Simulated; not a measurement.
# armchair GaN nanoribbon (N = 4, H edges): bands under strain

What gap, if any, does the armchair GaN nanoribbon (N = 4, H edges) have, and how does it change under strain?

Method: DFT PBE, plane waves, PAW; relaxation of a wire's period, in the first sound run; inputs show where later runs differ.

### 1. The starting structure

The cell holds 12 atoms: 4 Ga, 4 N and 4 H. Cell: a = 14.456 Å, b = 7.000 Å, c = 5.550 Å, α = 90.0°, β = 90.0°, γ = 90.0°. Vacuum lies along a and b. The structure's axis is c.

As a file:

```cif
data_structure
_symmetry_space_group_name_H-M 'P 1'
_symmetry_Int_Tables_number 1
_cell_length_a 14.4560
_cell_length_b 7.0000
_cell_length_c 5.5500
_cell_angle_alpha 90.000
_cell_angle_beta 90.000
_cell_angle_gamma 90.000
_cell_volume 561.62
loop_
_atom_site_label
_atom_site_type_symbol
_atom_site_fract_x
_atom_site_fract_y
_atom_site_fract_z
_atom_site_occupancy
Ga1 Ga 0.33377 0.50000 0.00000 1
Ga2 Ga 0.55543 0.50000 0.00000 1
N3 N 0.33377 0.50000 0.33333 1
N4 N 0.55543 0.50000 0.33333 1
H5 H 0.75792 0.50000 0.36216 1
H6 H 0.27267 0.50000 0.42523 1
Ga7 Ga 0.44460 0.50000 0.50000 1
Ga8 Ga 0.66626 0.50000 0.50000 1
N9 N 0.44460 0.50000 0.83333 1
N10 N 0.66626 0.50000 0.83333 1
H11 H 0.24211 0.50000 0.86216 1
H12 H 0.72737 0.50000 0.92523 1
```

### 2. Relaxing the period

Band widths follow the bond lengths, so the wire is relaxed first. The atoms and the third cell vector are free; the box across stays fixed as vacuum. A Fermi-Dirac smearing is set since the result may be a metal. The pressure printed is a third of the stress's trace over the whole box, vacuum included; only the stress along the axis is relaxed.

The input, input.yaml:

```yaml
crystal:
  lattice:
    - [14.456, 0.0, 0.0]
    - [0.0, 7.0, 0.0]
    - [0.0, 0.0, 5.55]
  atoms:
    - { symbol: Ga, position: [0.33377275, 0.5, 0.0] }
    - { symbol: Ga, position: [0.555431161, 0.5, 0.0] }
    - { symbol: "N", position: [0.33377275, 0.5, 0.333333333] }
    - { symbol: "N", position: [0.555431161, 0.5, 0.333333333] }
    - { symbol: H, position: [0.757919115, 0.5, 0.362162162] }
    - { symbol: H, position: [0.272666917, 0.5, 0.425225225] }
    - { symbol: Ga, position: [0.444601955, 0.5, 0.5] }
    - { symbol: Ga, position: [0.666260367, 0.5, 0.5] }
    - { symbol: "N", position: [0.444601955, 0.5, 0.833333333] }
    - { symbol: "N", position: [0.666260367, 0.5, 0.833333333] }
    - { symbol: H, position: [0.242114001, 0.5, 0.862162162] }
    - { symbol: H, position: [0.727366199, 0.5, 0.925225225] }
kpoints:
  mp_grid: { grid: [1, 1, 15] }
scf:
  occupations: { method: fermi_dirac, width: 0.05 }
hamiltonian:
  xc: pbe
relax:
  cell: { fix: [a, b, alpha, beta, gamma] }
  max_steps: 45
  f_tol: 0.03
```

Launch:

```bash
$ dft run input.yaml --threads 8 --pin off --max-ram 16384MiB --backend cpu --events-out ev --progress --plain --runs-dir out
```

Numbers of over 12 decimals in the logs are rounded to 6 here.

Output:

```text
Engine: dft, x86_64-unknown-linux-gnu
Pseudopotentials: kind: paw
Pseudopotential: Ga, paw, valence charge 13, recommended cutoff 420 eV (normal), Ga.paw
Pseudopotential: N, paw, valence charge 5, recommended cutoff 420 eV (normal), N.paw
Pseudopotential: H, paw, valence charge 1, recommended cutoff 420 eV (normal), H.paw
Functional definition: PBE
  parameter kappa = 0.804
  parameter beta = 0.066725
  exchange = pbe_x(kappa = kappa, mu = beta*pi^2/3)
  correlation = pbe_c(beta = beta)
Crystal: 12 atoms, lattice volume = 561.616 Å³
Basis set: ecut = 420 eV, 10985 PW (Γ), exchange–correlation on 200×96×80 points (8 copies of the dense FFT grid, shifted against one another)
Bands: 50, of which v1, the nominal top of the filled ones, is band 38 counted from 1 (37 counted from 0)
Symmetry: 4 space group operations
Space group: Pmc21 (ITA 26), of the structure as read, at distance tolerance 8.3e-5 Å
k-points: 8 of 15 (time reversal used)
Non-local potential: Ga, projectors of the file, l = 0: 2, l = 1: 2, l = 2: 3, l = 3: 1
Non-local potential: N, projectors of the file, l = 0: 2, l = 1: 2, l = 2: 1
Non-local potential: H, projectors of the file, l = 0: 2, l = 1: 1
PAW form: soft (Blöchl's): semilocal exchange-correlation on the pseudo side does not see the compensation charge
PAW one-centre angular grid: Ga, 590 points (default); XC on 64 Gauss nodes
PAW one-centre angular grid: N, 110 points (default); XC on 64 Gauss nodes
PAW one-centre angular grid: H, 110 points (default); XC on 64 Gauss nodes
Initial density: superposition of atomic densities (neutral atoms: chi_scale 0, normalization atom), corrected by the library's trained network
Initial wavefunctions: pseudopotential atomic-orbital guess
Functional: x = pbe(κ = 0.804, μ = 0.219515), c = pbe(β = 0.066725)
SCF iter   1: F=—  HF=-16732.052448 eV  |F-HF|=—  |Δ(HF+E_count)|=         —  Δρ=1.92e-3  dr2=1.43e-2  ethr=1.77e-3  ⟨swp⟩=7.6  Hψ=1879  notcnv=0  defer=1
preconditioner: auto → Resta (q_TF=auto, 1.955 Å⁻¹)  ε∞=1.8  [insulator: Δε(μ)=3.186 eV  Ē_g=14.820 eV  σ=0.050 eV  W_gap=1.00  n_scr=70 (ndim 8)  ℏωp=13.7 eV  f_vac=0.673  D(μ)=0.00/eV (n_scr^D=0)  ε∞_Penn≈1.8  vacuum switching on, ρ_ref=1.6e-2 e/Å³]
SCF iter   2: F=—  HF=-16732.061019 eV  |F-HF|=—  |Δ(HF+E_count)|=   8.57e-3  Δρ=8.74e-4  dr2=3.92e-3  ethr=1.88e-5  ⟨swp⟩=2.0  Hψ=634  notcnv=0  defer=42
SCF iter   3: F=—  HF=-16732.063993 eV  |F-HF|=—  |Δ(HF+E_count)|=   2.97e-3  Δρ=5.29e-4  dr2=1.35e-3  ethr=5.16e-6  ⟨swp⟩=2.0  Hψ=668  notcnv=0  defer=42
SCF iter   4: F=—  HF=-16732.064509 eV  |F-HF|=—  |Δ(HF+E_count)|=   5.16e-4  Δρ=1.27e-4  dr2=9.77e-5  ethr=1.77e-6  ⟨swp⟩=2.6  Hψ=715  notcnv=0  defer=42
SCF iter   5: F=—  HF=-16732.064365 eV  |F-HF|=—  |Δ(HF+E_count)|=   1.44e-4  Δρ=4.87e-5  dr2=1.38e-5  ethr=1.29e-7  ⟨swp⟩=2.0  Hψ=691  notcnv=0  defer=42
SCF iter   6: F=—  HF=-16732.064368 eV  |F-HF|=—  |Δ(HF+E_count)|=   3.23e-6  Δρ=1.73e-5  dr2=1.37e-6  ethr=1.82e-8  ⟨swp⟩=2.0  Hψ=470  notcnv=0  defer=42
SCF iter   7: F=—  HF=-16732.064369 eV  |F-HF|=—  |Δ(HF+E_count)|=   1.18e-6  Δρ=6.16e-6  dr2=1.74e-7  ethr=1.80e-9  ⟨swp⟩=2.0  Hψ=658  notcnv=0  defer=42
SCF iter   8: F=-16732.064369 eV  HF=-16732.064369 eV  |F-HF|=2.20e-8  |Δ(HF+E_count)|=   1.77e-7  Δρ=1.43e-6  dr2=7.86e-9  ethr=1.32e-10  ⟨swp⟩=5.0  Hψ=1368  notcnv=0
SCF 1 converged in 8 iterations: F = -16732.064369 eV  dr2 = 7.86e-9
  greatest PAW one-centre occupation: 0.996 electrons in one spin orbital (limit 2), on the Ga atom at site 7 (counted from 0), in its partial waves of l = 2
relax step   1: F+E_penalty+E_count = -16732.06436924 eV  Δ(F+E_penalty+E_count) = +0.000e0 eV  max|allowed force component| = 5.161e-1 eV/Å  Δτ_max = 0.0000 Å  P = +0.062 GPa  Ω = 561.616 Å³  fix = [a, b, alpha, beta, gamma]  reactions: a +0.008, b +0.154 GPa  (8 SCF iters, dr2 threshold 1.00e-7 eV, accepted)
Crystal: 12 atoms, lattice volume = 562.928 Å³
Basis set: ecut = 420 eV, 10997 PW (Γ), exchange–correlation on 200×96×80 points (8 copies of the dense FFT grid, shifted against one another)
Initial density: handed on by an earlier stage of this run
Initial wavefunctions: those handed on with the density
iter 1 solved again at ethr=8.73e-5 eV; its pass at ethr=3.10e-3 eV (dr2=6.63e-2 eV) is discarded
SCF iter   1: F=—  HF=-16732.165352 eV  |F-HF|=—  |Δ(HF+E_count)|=         —  Δρ=4.09e-3  dr2=7.08e-2  ethr=8.73e-5  ⟨swp⟩=2.2  Hψ=2052  notcnv=0
preconditioner: auto → Resta (q_TF=auto, 1.954 Å⁻¹)  ε∞=1.8  [insulator: Δε(μ)=3.239 eV  Ē_g=14.810 eV  σ=0.050 eV  W_gap=1.00  n_scr=70 (ndim 8)  ℏωp=13.6 eV  f_vac=0.673  D(μ)=0.00/eV (n_scr^D=0)  ε∞_Penn≈1.8  vacuum switching on, ρ_ref=1.6e-2 e/Å³]
SCF iter   2: F=—  HF=-16732.146969 eV  |F-HF|=—  |Δ(HF+E_count)|=   1.84e-2  Δρ=1.86e-3  dr2=9.59e-3  ethr=8.73e-5  ⟨swp⟩=2.4  Hψ=614  notcnv=0
SCF iter   3: F=—  HF=-16732.146246 eV  |F-HF|=—  |Δ(HF+E_count)|=   7.23e-4  Δρ=7.77e-4  dr2=2.86e-3  ethr=1.26e-5  ⟨swp⟩=2.1  Hψ=702  notcnv=0
SCF iter   4: F=—  HF=-16732.145729 eV  |F-HF|=—  |Δ(HF+E_count)|=   5.17e-4  Δρ=2.48e-4  dr2=1.81e-4  ethr=3.76e-6  ⟨swp⟩=2.0  Hψ=702  notcnv=0
SCF iter   5: F=—  HF=-16732.145577 eV  |F-HF|=—  |Δ(HF+E_count)|=   1.53e-4  Δρ=8.01e-5  dr2=3.50e-5  ethr=2.38e-7  ⟨swp⟩=2.0  Hψ=560  notcnv=0
SCF iter   6: F=—  HF=-16732.145575 eV  |F-HF|=—  |Δ(HF+E_count)|=   1.62e-6  Δρ=2.52e-5  dr2=3.13e-6  ethr=4.60e-8  ⟨swp⟩=2.0  Hψ=517  notcnv=0
SCF iter   7: F=-16732.145576 eV  HF=-16732.145576 eV  |F-HF|=1.25e-7  |Δ(HF+E_count)|=   7.69e-7  Δρ=8.43e-6  dr2=2.63e-7  ethr=1.58e-9  ⟨swp⟩=5.0  Hψ=1379  notcnv=0
SCF 2 converged in 7 iterations: F = -16732.145576 eV  dr2 = 2.63e-7
relax step   2: F+E_penalty+E_count = -16732.14557590 eV  Δ(F+E_penalty+E_count) = -8.121e-2 eV  max|allowed force component| = 2.419e-1 eV/Å  Δτ_max = 0.0483 Å  P = +0.017 GPa  Ω = 562.928 Å³  energy of the carried Pulay correction = -7.562e-4 eV  fix = [a, b, alpha, beta, gamma]  reactions: a -0.028, b +0.153 GPa  (7 SCF iters, dr2 threshold 1.20e-6 eV, accepted)
Crystal: 12 atoms, lattice volume = 564.362 Å³
Basis set: ecut = 420 eV, 11021 PW (Γ), exchange–correlation on 200×96×80 points (8 copies of the dense FFT grid, shifted against one another)
iter 1 solved again at ethr=3.62e-5 eV; its pass at ethr=3.10e-3 eV (dr2=2.75e-2 eV) is discarded
SCF iter   1: F=—  HF=-16732.162988 eV  |F-HF|=—  |Δ(HF+E_count)|=         —  Δρ=2.44e-3  dr2=2.32e-2  ethr=3.62e-5  ⟨swp⟩=2.5  Hψ=1790  notcnv=0
preconditioner: auto → Resta (q_TF=auto, 1.953 Å⁻¹)  ε∞=1.8  [insulator: Δε(μ)=3.230 eV  Ē_g=14.797 eV  σ=0.050 eV  W_gap=1.00  n_scr=70 (ndim 8)  ℏωp=13.6 eV  f_vac=0.674  D(μ)=0.00/eV (n_scr^D=0)  ε∞_Penn≈1.8  vacuum switching on, ρ_ref=1.6e-2 e/Å³]
SCF iter   2: F=—  HF=-16732.157367 eV  |F-HF|=—  |Δ(HF+E_count)|=   5.62e-3  Δρ=1.08e-3  dr2=3.28e-3  ethr=3.06e-5  ⟨swp⟩=2.0  Hψ=512  notcnv=0
SCF iter   3: F=—  HF=-16732.157230 eV  |F-HF|=—  |Δ(HF+E_count)|=   1.37e-4  Δρ=5.12e-4  dr2=1.46e-3  ethr=4.32e-6  ⟨swp⟩=2.0  Hψ=704  notcnv=0
SCF iter   4: F=—  HF=-16732.156977 eV  |F-HF|=—  |Δ(HF+E_count)|=   2.53e-4  Δρ=1.51e-4  dr2=8.28e-5  ethr=1.92e-6  ⟨swp⟩=2.0  Hψ=699  notcnv=0
SCF iter   5: F=—  HF=-16732.156840 eV  |F-HF|=—  |Δ(HF+E_count)|=   1.37e-4  Δρ=5.03e-5  dr2=1.32e-5  ethr=1.09e-7  ⟨swp⟩=2.0  Hψ=632  notcnv=0
SCF iter   6: F=-16732.156840 eV  HF=-16732.156840 eV  |F-HF|=1.83e-7  |Δ(HF+E_count)|=   3.50e-8  Δρ=1.54e-5  dr2=1.01e-6  ethr=1.58e-9  ⟨swp⟩=3.6  Hψ=1550  notcnv=0
SCF 3 converged in 6 iterations: F = -16732.156840 eV  dr2 = 1.01e-6
  greatest PAW one-centre occupation: 0.996 electrons in one spin orbital (limit 2), on the Ga atom at site 0 (counted from 0), in its partial waves of l = 2
relax step   3: F+E_penalty+E_count = -16732.15684013 eV  Δ(F+E_penalty+E_count) = -1.126e-2 eV  max|allowed force component| = 6.906e-2 eV/Å  Δτ_max = 0.0326 Å  P = +0.041 GPa  Ω = 564.362 Å³  energy of the carried Pulay correction = -1.581e-3 eV  fix = [a, b, alpha, beta, gamma]  reactions: a +0.023, b +0.151 GPa  (6 SCF iters, dr2 threshold 1.20e-6 eV, accepted)
[...]
relax step   4: F+E_penalty+E_count = -16732.15742196 eV  Δ(F+E_penalty+E_count) = -5.818e-4 eV  max|allowed force component| = 2.444e-2 eV/Å  Δτ_max = 0.0107 Å  P = +0.051 GPa  Ω = 564.601 Å³  energy of the carried Pulay correction = -1.718e-3 eV  fix = [a, b, alpha, beta, gamma]  reactions: a +0.007, b +0.151 GPa  (6 SCF iters, dr2 threshold 2.98e-7 eV, accepted)
Initial wavefunctions: pseudopotential atomic-orbital guess (no wavefunctions were taken with the density)
iter 1 solved again at ethr=1.63e-7 eV; its pass at ethr=3.10e-3 eV (dr2=1.24e-4 eV) is discarded
SCF iter   1: F=—  HF=-16732.154810 eV  |F-HF|=—  |Δ(HF+E_count)|=         —  Δρ=8.50e-5  dr2=1.18e-6  ethr=1.63e-7  ⟨swp⟩=3.1  Hψ=2907  notcnv=0
preconditioner: auto → Resta (q_TF=auto, 1.953 Å⁻¹)  ε∞=1.8  [insulator: Δε(μ)=3.235 eV  Ē_g=14.789 eV  σ=0.050 eV  W_gap=1.00  n_scr=70 (ndim 8)  ℏωp=13.6 eV  f_vac=0.673  D(μ)=0.00/eV (n_scr^D=0)  ε∞_Penn≈1.8  vacuum switching on, ρ_ref=1.6e-2 e/Å³]
SCF iter   2: F=—  HF=-16732.157538 eV  |F-HF|=—  |Δ(HF+E_count)|=   2.73e-3  Δρ=4.26e-5  dr2=3.18e-7  ethr=1.55e-9  ⟨swp⟩=2.6  Hψ=750  notcnv=0
SCF iter   3: F=—  HF=-16732.158813 eV  |F-HF|=—  |Δ(HF+E_count)|=   1.27e-3  Δρ=1.23e-5  dr2=1.09e-7  ethr=4.18e-10  ⟨swp⟩=3.0  Hψ=782  notcnv=0
SCF iter   4: F=—  HF=-16732.158980 eV  |F-HF|=—  |Δ(HF+E_count)|=   1.67e-4  Δρ=1.77e-6  dr2=1.12e-8  ethr=1.44e-10  ⟨swp⟩=4.0  Hψ=815  notcnv=0
SCF iter   5: F=—  HF=-16732.158986 eV  |F-HF|=—  |Δ(HF+E_count)|=   5.54e-6  Δρ=1.17e-6  dr2=9.89e-9  ethr=1.47e-11  ⟨swp⟩=3.1  Hψ=727  notcnv=0
SCF iter   6: F=—  HF=-16732.158986 eV  |F-HF|=—  |Δ(HF+E_count)|=   3.44e-7  Δρ=3.26e-7  dr2=6.73e-10  ethr=1.30e-11  ⟨swp⟩=2.0  Hψ=631  notcnv=0
SCF iter   7: F=-16732.158986 eV  HF=-16732.158986 eV  |F-HF|=1.46e-11  |Δ(HF+E_count)|=   1.58e-8  Δρ=8.58e-8  dr2=3.27e-11  ethr=1.00e-12  ⟨swp⟩=3.0  Hψ=1530  notcnv=0
SCF 5 converged in 7 iterations: F = -16732.158986 eV  dr2 = 3.27e-11
relax step   5: F+E_penalty+E_count = -16732.15898630 eV  Δ(F+E_penalty+E_count) = -1.564e-3 eV  max|allowed force component| = 2.423e-2 eV/Å  Δτ_max = 0.0000 Å  P = +0.054 GPa  Ω = 564.601 Å³  fix = [a, b, alpha, beta, gamma]  reactions: a +0.004, b +0.161 GPa  stress off target by 1.86e-3 GPa on what of the cell is left free  SCF on the basis re-selected at this cell (its energy is not comparable with the rows above)  (7 SCF iters)
basis re-selected at this cell: Δ(F+E_penalty+E_count) = -1.564e-3 eV, ΔP = +0.004 GPa vs the last step (what re-selecting the basis moved, of the pressure what is left beyond the Pulay correction that the steps carried, after the strain that the cell walked since its last selection, with what the two solves' SCF thresholds leave and, on support functions, any second-order correction that the steps lacked; it is no m [...]
SCF converged after 7 iterations
Free energy (F): -16732.158986 eV
Harris-Foulkes:  -16732.158986 eV  (|F-HF|=1.46e-11)
Internal energy: -16732.158986 eV  (E = F + TS)
E sigma→0 (E₀):  -16732.158986 eV
Fermi energy:    -1.296777 eV
--- Per-component energies (eV) ---
  E_band       = -936.962290
  E_kinetic    = 1033.717305
  E_local      = -25355.594802  (includes V_loc(G=0)·N_el)
  E_nonlocal   = 1894.605271
  E_hartree    = 11899.299503
  E_xc         = -546.089799
  E_vxc        = -574.903149  (∫ρ·V_xc dr)
  E_paw        = -8472.766194  (= ΣΔE_a)
  E_vpaw       = -1733.380051  (= ΣTr[D̂ρ^β])
  E_aug_tail   = -0.005209  (compensation charges beyond the density's cutoff)
  E_ewald      = 2814.674939
  E_smearing   = -0.000000  (= −TS)
  E_closure    = 0.000000  (closes the sum)
  Σ components = -16732.158986   (vs F -16732.158986, Δ=0.00e0)
--- Forces (eV/Å), atoms counted from 1 ---
  atom   1  Ga    -0.00184561     0.00000000    -0.00397371
  atom   2  Ga    -0.00343373     0.00000000     0.02422826
  atom   3  N     -0.00248051     0.00000000    -0.00750218
  atom   4  N      0.01070487     0.00000000    -0.02308121
  atom   5  H     -0.00448374     0.00000000     0.00589012
  atom   6  H     -0.00327933     0.00000000     0.00443829
  atom   7  Ga     0.00343373     0.00000000     0.02422826
  atom   8  Ga     0.00184561     0.00000000    -0.00397371
  atom   9  N     -0.01070487     0.00000000    -0.02308121
  atom  10  N      0.00248051     0.00000000    -0.00750218
  atom  11  H      0.00448374     0.00000000     0.00589012
  atom  12  H      0.00327933     0.00000000     0.00443829
  max |Σ_I F_I| component: 8.58e-7 eV/Å
--- Stress (GPa, compression-positive) ---
        0.004153       0.000000       0.000000
        0.000000       0.161132       0.000000
        0.000000       0.000000      -0.001863
  P = ⅓ Tr σ = 0.0545 GPa (0.545 kbar)
--- Relaxed structure (4 steps of the walk, 4 accepted, 1 SCFs on fresh bases) ---
  F+E_penalty+E_count = -16732.15898630 eV   max|allowed force component| = 2.423e-2 eV/Å   (the final SCF, on the basis selected at the relaxed cell)
  cell:  # Å, volume = 564.6010 Å³
    - [14.456, 0.0, 0.0]
    - [0.0, 7.0, 0.0]
    - [0.0, 0.0, 5.579502]
  atoms:
    - { symbol: Ga, position: [0.331254, 0.5, -0.00133099] }
    - { symbol: Ga, position: [0.554163, 0.5, 0.0066934] }
    - { symbol: N, position: [0.338947, 0.5, 0.326801] }
    - { symbol: N, position: [0.556651, 0.5, 0.338853] }
    - { symbol: H, position: [0.762932, 0.5, 0.363446] }
    - { symbol: H, position: [0.278277, 0.5, 0.419592] }
    - { symbol: Ga, position: [0.445870, 0.5, 0.506693] }
    - { symbol: Ga, position: [0.668779, 0.5, 0.498669] }
    - { symbol: N, position: [0.443382, 0.5, 0.838853] }
    - { symbol: N, position: [0.661086, 0.5, 0.826801] }
    - { symbol: H, position: [0.237102, 0.5, 0.863446] }
    - { symbol: H, position: [0.721757, 0.5, 0.919592] }
```

It took 26 s on 8 threads of Intel Xeon at 2.50GHz (Skylake/Cascade Lake), shared host; peak memory 1.3 GiB; 2.7 min of CPU time.

Step by step:

```csv
step,energy less that of the first step (eV),largest force component (eV/Å),pressure (GPa),volume (Å³)
1,0.0000,0.5161,0.06,561.62
2,-0.0812,0.2419,0.02,562.93
3,-0.0925,0.0691,0.04,564.36
4,-0.0931,0.0244,0.05,564.60
5*,-0.0946,0.0242,0.05,564.60
```

Relaxation steps marked * repeat the geometry before them on a plane-wave basis chosen anew for their cell, so energy and pressure can jump there.

The run keeps the 4 symmetry operations that it works with, so distortions that break them were not tested.

| cell as run | before | after | change |
| --- | --- | --- | --- |
| c (Å) | 5.550 | 5.580 | +0.5 % |

The atoms that moved most (Å, along periodic axes as changes of fractional coordinates times the final cell, across vacuum about the mean position):

```csv
atom,dx,dy,dz,length
H6,0.081,0.000,-0.031,0.087
H12,-0.081,0.000,-0.031,0.087
N10,-0.075,0.000,-0.036,0.083
N3,0.075,0.000,-0.036,0.083
H5,0.072,0.000,0.007,0.073
H11,-0.072,0.000,0.007,0.073
Ga7,0.018,0.000,0.037,0.042
Ga2,-0.018,0.000,0.037,0.042
```

The relaxed structure:

```xyz
12
Lattice="14.4560 0.0000 0.0000 0.0000 7.0000 0.0000 0.0000 0.0000 5.5795" Properties=species:S:1:pos:R:3
Ga    4.7886    3.5000   -0.0074
Ga    8.0110    3.5000    0.0373
N     4.8998    3.5000    1.8234
N     8.0469    3.5000    1.8906
H    11.0289    3.5000    2.0278
H     4.0228    3.5000    2.3411
Ga    6.4455    3.5000    2.8271
Ga    9.6679    3.5000    2.7823
N     6.4095    3.5000    4.6804
N     9.5567    3.5000    4.6131
H     3.4275    3.5000    4.8176
H    10.4337    3.5000    5.1309
```

This step gave:

* cell length along the wire: 5.580 Å

The cell's length comes to 5.580 Å with spin left out.

[end of part 1 of 3]

[Logs are printed without paths, hosts, clocks, repeated set-up lines and the standing remarks that a program may print on its own settings, such as how far it seeks lower states.]

[Hosts, paths, dates, database ids (printed as entryN), source tags and the programs' standing remarks are cut or masked in the printed files.]
